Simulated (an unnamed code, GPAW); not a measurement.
# Ballistic transport through a Rh chain with one N atom in line, from relaxation to T(E), part 3 of 4

Wanted: T(E) of a Rh chain with one N atom in line at a relaxed geometry in two programs, beside the unrelaxed structure.

GPAW 26.7.0 and the unnamed code; unnamed-code plane waves; relaxation of the junction with the lead ends held; PAW set soft_1 (the session's first sound run).

So far, open channels of the lead at the Fermi level (one spin): step 3 (plane waves, PBE) 4.

## (4) Double-zeta polarised basis

The script solves lead and junction separately, takes H and S in the orbital basis, and joins semi-infinite leads through their self-energies; the dzp basis is the working standard.

This step: GPAW LCAO, PAW setups; Landauer transmission from Green's functions with principal layers (ASE), zero bias (GPAW 26.7.0).

run.py

```python
import json
import numpy as np
from ase import Atoms
from ase.transport.calculators import TransportCalculator
from gpaw import GPAW, FermiDirac
from gpaw.lcao.tools import get_lcao_hamiltonian
from scipy.linalg import eigh

# The junction with lead layers at both ends, along the third cell vector
device = Atoms(
    ['Rh', 'Rh', 'Rh', 'Rh', 'Rh', 'Rh', 'Rh', 'Rh', 'N', 'Rh', 'Rh', 'Rh', 'Rh', 'Rh', 'Rh', 'Rh', 'Rh'],
    positions=[
        [4.50000, 4.50000, 1.15000],
        [4.50000, 4.50000, 3.45000],
        [4.50000, 4.50000, 5.75000],
        [4.50000, 4.50000, 8.05000],
        [4.50000, 4.50000, 10.35000],
        [4.50000, 4.50000, 12.65000],
        [5.01397, 4.56026, 14.89899],
        [4.08851, 4.47029, 17.29900],
        [4.49412, 4.49867, 18.98450],
        [4.83938, 4.27966, 20.66933],
        [4.09001, 4.80037, 23.08118],
        [4.50000, 4.50000, 25.33320],
        [4.50000, 4.50000, 27.63320],
        [4.50000, 4.50000, 29.93320],
        [4.50000, 4.50000, 32.23320],
        [4.50000, 4.50000, 34.53320],
        [4.50000, 4.50000, 36.83320]],
    cell=[[9.0, 0.0, 0.0], [0.0, 9.0, 0.0], [0.0, 0.0, 37.9832]],
    pbc=True)

# One principal layer of the lead: the first 5 atoms of the device
lead = Atoms(
    ['Rh', 'Rh', 'Rh', 'Rh', 'Rh'],
    positions=[
        [4.50000, 4.50000, 1.15000],
        [4.50000, 4.50000, 3.45000],
        [4.50000, 4.50000, 5.75000],
        [4.50000, 4.50000, 8.05000],
        [4.50000, 4.50000, 10.35000]],
    cell=[[9.0, 0.0, 0.0], [0.0, 9.0, 0.0], [0.0, 0.0, 11.5]],
    pbc=True)

settings = dict(mode='lcao', basis='dzp', xc='PBE', h=0.18,
                occupations=FermiDirac(0.1), maxiter=250,
                mixer=dict(beta=0.1, nmaxold=8, weight=100.0),
                convergence=dict(density=0.0001))
energies = np.arange(-2, 2 + 1e-9, 0.025)
eta = 0.0001
n1, n2 = 1, 1
# k and -k transmit alike, so half of the mesh across the current serves
mesh = [(i, j) for i in range(n1) for j in range(n2) if (i, j) <= (-i % n1, -j % n2)]
weights = np.array([1 if (i, j) == (-i % n1, -j % n2) else 2 for i, j in mesh]) / (n1 * n2)

# [... helper functions left out ...]
fermi_lead = ground_state(lead, (1, 1, 10), 'lead.txt')
fermi_device = ground_state(device, (1, 1, 2), 'device.txt')
# [... loop over the mesh left out, but for ...]
        # Shift the lead onto the potential of the device's first layer
        shift = ((H[:, 0, 0] - H0[:, 0, 0]) / S0[0, 0]).real.mean()
# [...]
kT = 8.617333e-5 * 300
bias = [0.1, 0.2, 0.5, 1.0, 1.5, 2.0]
# [... integrals and printing left out ...]
```

On the command line:

```console
$ OMP_NUM_THREADS=1 OPENBLAS_NUM_THREADS=1 python run.py
```

Numbers of over 12 decimals in the logs are rounded to 6 here.

The program printed:

```text
basis functions: device 445, principal layer 135
Fermi level: lead -3.7261 eV, device -3.6829 eV; lead shifted by 0.0003 eV
largest coupling past the next layer 2.07e-04 eV, largest misfit of the first layer 0.164 eV
  E-E_F (eV)   T (one spin)  [channel counts left out]
    -2.000    1.5637e+00
    -1.975    1.6395e+00
    -1.950    1.7065e+00
    -1.925    1.7612e+00
    -1.900    1.8018e+00
    -1.875    1.8282e+00
    -1.850    1.8421e+00
    -1.825    1.8462e+00
    -1.800    1.8439e+00
    -1.775    1.8385e+00
    -1.750    1.8330e+00
    -1.725    1.8299e+00
    -1.700    1.8312e+00
    -1.675    1.8387e+00
    -1.650    1.8534e+00
    -1.625    1.8764e+00
[...]
1.825    9.2036e-01
     1.850    9.1374e-01
     1.875    9.0730e-01
     1.900    9.0107e-01
     1.925    8.9509e-01
     1.950    8.8937e-01
     1.975    8.8394e-01
     2.000    8.7882e-01
conductance at 300 K: 1.2838 G0 a cell; thermopower 28.23 uV/K
current from the zero-bias T(E) at 0.1 V: 10.207 uA
current from the zero-bias T(E) at 0.2 V: 21.373 uA
current from the zero-bias T(E) at 0.5 V: 57.404 uA
current from the zero-bias T(E) at 1.0 V: 106.23 uA
current from the zero-bias T(E) at 1.5 V: 146.11 uA
current from the zero-bias T(E) at 2.0 V: 194.8 uA
```

Numbers from this step:

* conductance: 1.284 G₀
* largest coupling past the next principal layer: 2.07e-4 eV
* largest misfit of the first principal layer: 0.1644 eV
* shift that aligns the lead: 2.82e-4 eV
* basis functions of the junction: 445
* basis functions of a principal layer: 135
* transmission at the Fermi level (one spin): 1.145

One spin. Table of transmission, zone mean by energy, zero at the Fermi level:

| energy (eV) | transmission, zone mean |
| --- | --- |
| -2.000 | 1.56 |
| -1.900 | 1.80 |
| -1.800 | 1.84 |
| -1.700 | 1.83 |
| -1.600 | 1.91 |
| -1.500 | 2.10 |
| -1.400 | 2.27 |
| -1.350 | 2.29 |
| -1.300 | 2.26 |
| -1.200 | 2.18 |
| -1.100 | 2.11 |
| -1.000 | 2.02 |
| -0.900 | 1.82 |
| -0.800 | 1.31 |
| -0.700 | 0.827 |
| -0.600 | 0.738 |
| -0.500 | 0.905 |
| -0.400 | 1.23 |
| -0.300 | 1.73 |
| -0.200 | 2.13 |
| -0.175 | 2.13 |
| -0.100 | 1.96 |
| 0.000 | 1.15 |
| 0.100 | 1.07 |
| 0.200 | 1.08 |
| 0.300 | 1.11 |
| 0.400 | 1.14 |
| 0.500 | 1.18 |
| 0.600 | 1.23 |
| 0.700 | 1.25 |
| 0.800 | 1.17 |
| 0.900 | 0.768 |
| 1.000 | 0.405 |
| 1.100 | 0.216 |
| 1.200 | 0.731 |
| 1.300 | 0.936 |
| 1.400 | 0.993 |
| 1.475 | 0.999 |
| 1.500 | 0.997 |
| 1.600 | 0.980 |
| 1.700 | 0.955 |
| 1.800 | 0.927 |
| 1.900 | 0.901 |
| 2.000 | 0.879 |

Not self-consistent under bias; the bias window is split evenly. The current through one cell, from the zero-bias transmission by bias:

| bias (V) | current through one cell, from the zero-bias transmission (μA) |
| --- | --- |
| 0.100 | 10.2 |
| 0.200 | 21.4 |
| 0.500 | 57.4 |
| 1.000 | 106 |
| 1.500 | 146 |
| 2.000 | 195 |

Transmission of the three most open eigenchannels against energy, zero at the Fermi level:

| energy (eV) | channel 1 | channel 2 | channel 3 |
| --- | --- | --- | --- |
| -2.000 | 0.872 | 0.650 | 0.0413 |
| -1.900 | 0.875 | 0.856 | 0.0710 |
| -1.800 | 0.946 | 0.772 | 0.126 |
| -1.700 | 0.950 | 0.654 | 0.227 |
| -1.600 | 0.932 | 0.578 | 0.398 |
| -1.500 | 0.903 | 0.732 | 0.469 |
| -1.400 | 0.955 | 0.861 | 0.457 |
| -1.300 | 0.994 | 0.795 | 0.468 |
| -1.200 | 0.963 | 0.692 | 0.524 |
| -1.100 | 0.961 | 0.626 | 0.518 |
| -1.000 | 0.822 | 0.711 | 0.486 |
| -0.900 | 0.755 | 0.542 | 0.515 |
| -0.800 | 0.625 | 0.324 | 0.311 |
| -0.700 | 0.467 | 0.116 | 0.105 |
| -0.600 | 0.452 | 0.149 | 0.0899 |
| -0.500 | 0.494 | 0.223 | 0.174 |
| -0.400 | 0.602 | 0.331 | 0.284 |
| -0.300 | 0.748 | 0.619 | 0.354 |
| -0.200 | 0.858 | 0.849 | 0.412 |
| -0.100 | 0.838 | 0.735 | 0.382 |
| 0.000 | 0.761 | 0.216 | 0.166 |
| 0.100 | 0.772 | 0.181 | 0.117 |
| 0.200 | 0.807 | 0.165 | 0.108 |
| 0.300 | 0.846 | 0.154 | 0.105 |
| 0.400 | 0.889 | 0.145 | 0.105 |
| 0.500 | 0.937 | 0.140 | 0.105 |
| 0.600 | 0.982 | 0.139 | 0.107 |
| 0.700 | 0.996 | 0.143 | 0.108 |
| 0.800 | 0.909 | 0.151 | 0.105 |
| 0.900 | 0.601 | 0.101 | 0.0666 |
| 1.000 | 0.268 | 0.109 | 0.0279 |
| 1.100 | 0.216 | 1.7e-6 | 3.6e-8 |
| 1.200 | 0.731 | 1.7e-6 | 1.4e-9 |
| 1.300 | 0.936 | 1.7e-6 | 4.8e-11 |
| 1.400 | 0.993 | 1.7e-6 | 1.0e-12 |
| 1.500 | 0.997 | 1.7e-6 | 0 |
| 1.600 | 0.980 | 1.7e-6 | 0 |
| 1.700 | 0.955 | 1.7e-6 | 0 |
| 1.800 | 0.927 | 1.7e-6 | 0 |
| 1.900 | 0.901 | 1.7e-6 | 0 |
| 2.000 | 0.879 | 1.7e-6 | 0 |

At the Fermi level T is 1.15 against 1.11 in plane waves. Couplings past the next layer reach 2.1e-4 eV, small enough to drop; the matrix elements of the cell's first layer differ from the bulk lead's by up to 0.16 eV. That layer keeps its own values in the calculation, and only beyond it is the lead taken as perfect. The Fermi levels of lead and junction count from different zeros of potential, one for each periodic cell; with both set to zero, the small remaining shift is what aligns them. By hand: G = 1.284 × 77.48 μS = 99.5 μS, a resistance of 10.1 kΩ; at 0.1 V a linear junction would pass 9.95 μA, and the integral over the bias window gives 10.2 μA.

## (5) Single-zeta polarised basis

The second zeta is dropped, the polarisation orbitals stay.

run.py, as its differences from that of step 4:

```diff
@@ -44,3 +44,3 @@
 
-settings = dict(mode='lcao', basis='dzp', xc='PBE', h=0.18,
+settings = dict(mode='lcao', basis='szp(dzp)', xc='PBE', h=0.18,
                 occupations=FermiDirac(0.1), maxiter=250,
```

The program printed:

```text
basis functions: device 249, principal layer 75
Fermi level: lead -3.6284 eV, device -3.6098 eV; lead shifted by 0.0006 eV
largest coupling past the next layer 2.08e-04 eV, largest misfit of the first layer 0.170 eV
  E-E_F (eV)   T (one spin)  [channel counts left out]
    -2.000    1.7303e+00
    -1.975    1.7661e+00
    -1.950    1.7856e+00
[...]
1.975    8.2903e-01
     2.000    8.2330e-01
conductance at 300 K: 1.291 G0 a cell; thermopower 30.05 uV/K
current from the zero-bias T(E) at 0.1 V: 10.276 uA
current from the zero-bias T(E) at 0.2 V: 21.568 uA
current from the zero-bias T(E) at 0.5 V: 58.173 uA
current from the zero-bias T(E) at 1.0 V: 106.88 uA
current from the zero-bias T(E) at 1.5 V: 144.92 uA
current from the zero-bias T(E) at 2.0 V: 189.13 uA
```

This step gave:

| Property | Result |
| --- | --- |
| conductance | 1.291 G₀ |
| largest coupling past the next principal layer | 2.08e-4 eV |
| largest misfit of the first principal layer | 0.1696 eV |
| shift that aligns the lead | 6.12e-4 eV |
| basis functions of the junction | 249 |
| basis functions of a principal layer | 75 |
| transmission at the Fermi level (one spin) | 1.143 |

One spin. The transmission, zone mean by energy, zero at the Fermi level:

energy (eV), transmission, zone mean and a bar from the least value:
```
   -2.000       1.73 ######################
   -1.800       1.72 ######################
   -1.600       1.85 ########################
   -1.400       2.17 #############################
   -1.200       2.01 ###########################
   -1.000       1.86 ########################
   -0.800       0.99 #########
   -0.600       0.65 ###
   -0.400       1.21 #############
   -0.200       2.20 ##############################
   -0.175       2.20 ##############################
    0.000       1.14 ############
    0.200       1.07 ##########
    0.400       1.14 ###########
    0.600       1.25 #############
    0.700       1.29 ##############
    0.800       1.17 ############
    1.000       0.48 
    1.150       0.79 #####
    1.200       0.92 ########
    1.375       1.00 #########
    1.400       1.00 #########
    1.600       0.95 ########
    1.800       0.88 #######
    2.000       0.82 ######
```

The conductance, 1.29 G₀, lies 0.6 % above that of the dzp run.

## (6) GPAW, sz: basis = "sz(dzp)"

One function for each valence shell of the setup, as for a first survey of a large system.

run.py, as its differences from that of step 5:

```diff
@@ -44,3 +44,3 @@
 
-settings = dict(mode='lcao', basis='szp(dzp)', xc='PBE', h=0.18,
+settings = dict(mode='lcao', basis='sz(dzp)', xc='PBE', h=0.18,
                 occupations=FermiDirac(0.1), maxiter=250,
```

The program printed:

```text
basis functions: device 196, principal layer 60
Fermi level: lead -3.6411 eV, device -3.6224 eV; lead shifted by 0.0006 eV
largest coupling past the next layer 2.07e-04 eV, largest misfit of the first layer 0.089 eV
  E-E_F (eV)   T (one spin)  [channel counts left out]
    -2.000    1.7327e+00
    -1.975    1.7764e+00
    -1.950    1.8061e+00
[...]
1.975    8.1059e-01
     2.000    8.0549e-01
conductance at 300 K: 1.3636 G0 a cell; thermopower 31.18 uV/K
current from the zero-bias T(E) at 0.1 V: 10.843 uA
current from the zero-bias T(E) at 0.2 V: 22.682 uA
current from the zero-bias T(E) at 0.5 V: 60.435 uA
current from the zero-bias T(E) at 1.0 V: 110.02 uA
current from the zero-bias T(E) at 1.5 V: 148.65 uA
current from the zero-bias T(E) at 2.0 V: 195.28 uA
```

Numbers from this step:

```
conductance                                    : 1.364 G₀
largest coupling past the next principal layer : 2.07e-4 eV
largest misfit of the first principal layer    : 0.08879 eV
shift that aligns the lead                     : 5.73e-4 eV
basis functions of the junction                : 196
basis functions of a principal layer           : 60
transmission at the Fermi level (one spin)     : 1.203
```

One spin. The transmission, zone mean by energy, zero at the Fermi level:

| energy (eV) | transmission, zone mean |
| --- | --- |
| -2.000 | 1.73 |
| -1.800 | 1.80 |
| -1.600 | 1.93 |
| -1.400 | 2.26 |
| -1.375 | 2.27 |
| -1.200 | 2.17 |
| -1.000 | 2.02 |
| -0.800 | 1.34 |
| -0.600 | 0.660 |
| -0.400 | 1.21 |
| -0.200 | 2.24 |
| -0.175 | 2.26 |
| 0.000 | 1.20 |
| 0.200 | 1.11 |
| 0.400 | 1.18 |
| 0.600 | 1.26 |
| 0.625 | 1.26 |
| 0.800 | 1.05 |
| 1.000 | 0.422 |
| 1.200 | 0.926 |
| 1.350 | 0.999 |
| 1.400 | 0.993 |
| 1.600 | 0.928 |
| 1.800 | 0.857 |
| 2.000 | 0.805 |

The conductance, 1.36 G₀, lies 6.2 % above that of the dzp run.

## (7) LDA in the dzp basis: xc = "LDA"

Back in the dzp basis, the functional changes from PBE to LDA, to set the spread between functionals beside that between bases.

run.py, as its differences from that of step 6:

```diff
@@ -44,3 +44,3 @@
 
-settings = dict(mode='lcao', basis='sz(dzp)', xc='PBE', h=0.18,
+settings = dict(mode='lcao', basis='dzp', xc='LDA', h=0.18,
                 occupations=FermiDirac(0.1), maxiter=250,
```

The program printed:

```text
basis functions: device 445, principal layer 135
Fermi level: lead -4.0647 eV, device -4.0218 eV; lead shifted by 0.0001 eV
largest coupling past the next layer 2.18e-04 eV, largest misfit of the first layer 0.160 eV
  E-E_F (eV)   T (one spin)  [channel counts left out]
    -2.000    1.5698e+00
    -1.975    1.6437e+00
    -1.950    1.7085e+00
[...]
1.975    8.7189e-01
     2.000    8.6654e-01
conductance at 300 K: 1.3401 G0 a cell; thermopower 29.79 uV/K
current from the zero-bias T(E) at 0.1 V: 10.619 uA
current from the zero-bias T(E) at 0.2 V: 22.076 uA
current from the zero-bias T(E) at 0.5 V: 58.108 uA
current from the zero-bias T(E) at 1.0 V: 105.95 uA
current from the zero-bias T(E) at 1.5 V: 146.75 uA
current from the zero-bias T(E) at 2.0 V: 195.61 uA
```

Numbers from this step:

* conductance: 1.340 G₀
* largest coupling past the next principal layer: 2.18e-4 eV
* largest misfit of the first principal layer: 0.1597 eV
* shift that aligns the lead: 9.24e-5 eV
* basis functions of the junction: 445
* basis functions of a principal layer: 135
* transmission at the Fermi level (one spin): 1.188

The conductance, 1.34 G₀, lies 4.4 % above that of the dzp run.

## (8) Without the relaxation: geometry = "as built"

The dzp basis with PBE on the structure as first built shows what the relaxation was worth.

run.py, as its differences from that of step 7:

```diff
@@ -18,7 +18,7 @@
         [4.50000, 4.50000, 12.65000],
-        [5.01397, 4.56026, 14.89899],
-        [4.08851, 4.47029, 17.29900],
-        [4.49412, 4.49867, 18.98450],
-        [4.83938, 4.27966, 20.66933],
-        [4.09001, 4.80037, 23.08118],
+        [4.50000, 4.50000, 14.95000],
+        [4.50000, 4.50000, 17.25000],
+        [4.50000, 4.50000, 18.99160],
+        [4.50000, 4.50000, 20.73320],
+        [4.50000, 4.50000, 23.03320],
         [4.50000, 4.50000, 25.33320],
@@ -44,3 +44,3 @@
 
-settings = dict(mode='lcao', basis='dzp', xc='LDA', h=0.18,
+settings = dict(mode='lcao', basis='dzp', xc='PBE', h=0.18,
                 occupations=FermiDirac(0.1), maxiter=250,
```

The program printed:

```text
basis functions: device 445, principal layer 135
Fermi level: lead -3.7261 eV, device -3.7365 eV; lead shifted by -0.0037 eV
largest coupling past the next layer 2.07e-04 eV, largest misfit of the first layer 0.151 eV
  E-E_F (eV)   T (one spin)  [channel counts left out]
    -2.000    2.6546e+00
    -1.975    2.6601e+00
    -1.950    2.6659e+00
[...]
1.975    5.6530e-01
     2.000    5.5538e-01
conductance at 300 K: 2.9049 G0 a cell; thermopower 0.7507 uV/K
current from the zero-bias T(E) at 0.1 V: 22.509 uA
current from the zero-bias T(E) at 0.2 V: 45.021 uA
current from the zero-bias T(E) at 0.5 V: 112.23 uA
current from the zero-bias T(E) at 1.0 V: 221.57 uA
current from the zero-bias T(E) at 1.5 V: 324.54 uA
current from the zero-bias T(E) at 2.0 V: 411.88 uA
```

This step gave:

| Item | Value |
| --- | --- |
| conductance | 2.905 G₀ |
| largest coupling past the next principal layer | 2.07e-4 eV |
| largest misfit of the first principal layer | 0.1505 eV |
| shift that aligns the lead | -0.003661 eV |
| transmission at the Fermi level (one spin) | 2.904 |

The conductance, 2.90 G₀, lies 126 % above that of the dzp run.

## (9) The ladder

Times are wall times on the hardware named with each run. The series side by side:

| no. | run | conductance (G₀) | time | memory (GiB) |
| --- | --- | --- | --- | --- |
| 1 | pw PBE | 1.148 | 1.9 min | 4.7 |
| 2 | dzp | 1.284 | – | – |
| 3 | szp | 1.291 | – | – |
| 4 | sz | 1.364 | – | – |
| 5 | dzp LDA | 1.340 | – | – |
| 6 | asbuilt | 2.905 | – | – |

## (10) The levels side by side

The curves are compared point by point over the common energies.

This step: comparison of transmission over codes, levels and geometry; PAW set soft_1 (GPAW 26.7.0).

Ladder, by row:

| step | code | T at the Fermi level (sum over the listed spins) | conductance (G0) | r.m.s. T(E) from the first | wall time (s) | peak memory (GiB) | threads |
| --- | --- | --- | --- | --- | --- | --- | --- |
| pw-pbe | unnamed code | 1.107 | 1.148 | 0 | 111.3 | 4.666 | 4 |
| dzp | GPAW | 1.145 | 1.284 | 0.2177 | – | – | 1 |
| szp | GPAW | 1.143 | 1.291 | 0.245 | – | – | 1 |
| sz | GPAW | 1.203 | 1.364 | 0.2607 | – | – | 1 |
| dzp-LDA | GPAW | 1.188 | 1.34 | 0.2384 | – | – | 1 |
| asbuilt | GPAW | 2.904 | 2.905 | 1.098 | – | – | 1 |

Table of transmission, zone mean, sum over the listed spins by energy, zero at the Fermi level:

| energy (eV) | pw-pbe | dzp | szp | sz | dzp-LDA | asbuilt |
| --- | --- | --- | --- | --- | --- | --- |
| -2.000 | 1.44 | 1.56 | 1.73 | 1.73 | 1.57 | 2.65 |
| -1.900 | 1.76 | 1.80 | 1.79 | 1.83 | 1.80 | 2.68 |
| -1.800 | 1.89 | 1.84 | 1.72 | 1.80 | 1.84 | 2.70 |
| -1.700 | 1.94 | 1.83 | 1.72 | 1.81 | 1.83 | 2.73 |
| -1.600 | 2.05 | 1.91 | 1.85 | 1.93 | 1.91 | 2.76 |
| -1.500 | 2.28 | 2.10 | 2.06 | 2.14 | 2.10 | 2.79 |
| -1.400 | 2.47 | 2.27 | 2.17 | 2.26 | 2.26 | 2.83 |
| -1.375 | 2.49 | 2.29 | 2.17 | 2.27 | 2.28 | 2.84 |
| -1.350 | 2.49 | 2.29 | 2.15 | 2.26 | 2.27 | 2.84 |
| -1.300 | 2.47 | 2.26 | 2.10 | 2.23 | 2.25 | 2.86 |
| -1.200 | 2.30 | 2.18 | 2.01 | 2.17 | 2.16 | 2.90 |
| -1.100 | 2.20 | 2.11 | 1.97 | 2.12 | 2.11 | 2.93 |
| -1.000 | 2.02 | 2.02 | 1.86 | 2.02 | 2.14 | 2.95 |
| -0.900 | 1.39 | 1.82 | 1.66 | 1.86 | 1.82 | 2.96 |
| -0.800 | 1.01 | 1.31 | 0.994 | 1.34 | 1.52 | 2.98 |
| -0.700 | 0.923 | 0.827 | 0.639 | 0.715 | 0.941 | 2.96 |
| -0.600 | 1.07 | 0.738 | 0.654 | 0.660 | 0.748 | 2.96 |
| -0.500 | 1.28 | 0.905 | 0.868 | 0.860 | 0.858 | 2.96 |
| -0.400 | 1.74 | 1.23 | 1.21 | 1.21 | 1.17 | 2.95 |
| -0.300 | 2.21 | 1.73 | 1.74 | 1.76 | 1.65 | 2.94 |
| -0.275 | 2.22 | 1.87 | 1.89 | 1.92 | 1.79 | 2.94 |
| -0.200 | 2.06 | 2.13 | 2.20 | 2.24 | 2.09 | 2.95 |
| -0.175 | 1.99 | 2.13 | 2.20 | 2.26 | 2.12 | 2.95 |
| -0.100 | 1.85 | 1.96 | 2.01 | 2.11 | 2.01 | 2.94 |
| 0.000 | 1.11 | 1.15 | 1.14 | 1.20 | 1.19 | 2.90 |
| 0.100 | 1.07 | 1.07 | 1.06 | 1.10 | 1.08 | 2.88 |
| 0.200 | 1.07 | 1.08 | 1.07 | 1.11 | 1.09 | 2.83 |
| 0.300 | 1.08 | 1.11 | 1.10 | 1.14 | 1.12 | 2.77 |
| 0.400 | 1.10 | 1.14 | 1.14 | 1.18 | 1.15 | 2.68 |
| 0.500 | 1.13 | 1.18 | 1.19 | 1.22 | 1.20 | 2.57 |
| 0.600 | 1.18 | 1.23 | 1.25 | 1.26 | 1.24 | 2.42 |
| 0.700 | 1.22 | 1.25 | 1.29 | 1.24 | 1.24 | 2.22 |
| 0.800 | 1.24 | 1.17 | 1.17 | 1.05 | 1.11 | 1.92 |
| 0.900 | 1.13 | 0.768 | 0.708 | 0.621 | 0.703 | 1.24 |
| 1.000 | 0.742 | 0.405 | 0.478 | 0.422 | 0.396 | 1.03 |
| 1.100 | 0.408 | 0.216 | 0.602 | 0.585 | 0.138 | 0.823 |
| 1.200 | 0.358 | 0.731 | 0.919 | 0.926 | 0.684 | 0.956 |
| 1.300 | 0.775 | 0.936 | 0.989 | 0.994 | 0.927 | 0.998 |
| 1.400 | 0.951 | 0.993 | 0.997 | 0.993 | 0.992 | 0.962 |
| 1.500 | 0.995 | 0.997 | 0.978 | 0.965 | 0.996 | 0.882 |
| 1.575 | 1.000 | 0.986 | 0.955 | 0.937 | 0.982 | 0.817 |
| 1.600 | 0.999 | 0.980 | 0.947 | 0.928 | 0.976 | 0.796 |
| 1.700 | 0.985 | 0.955 | 0.912 | 0.891 | 0.948 | 0.718 |
| 1.800 | 0.964 | 0.927 | 0.879 | 0.857 | 0.918 | 0.652 |
| 1.900 | 0.939 | 0.901 | 0.848 | 0.828 | 0.890 | 0.598 |
| 2.000 | 0.915 | 0.879 | 0.823 | 0.805 | 0.867 | 0.555 |

(Part 3 of 4 ends here.)

[Logs are printed without paths, hosts, clocks, repeated set-up lines and the standing remarks that a program may print on its own settings, such as how far it seeks lower states.]

[Hosts, paths, dates, database ids (printed as entryN), source tags and the programs' standing remarks are cut or masked in the printed files.]
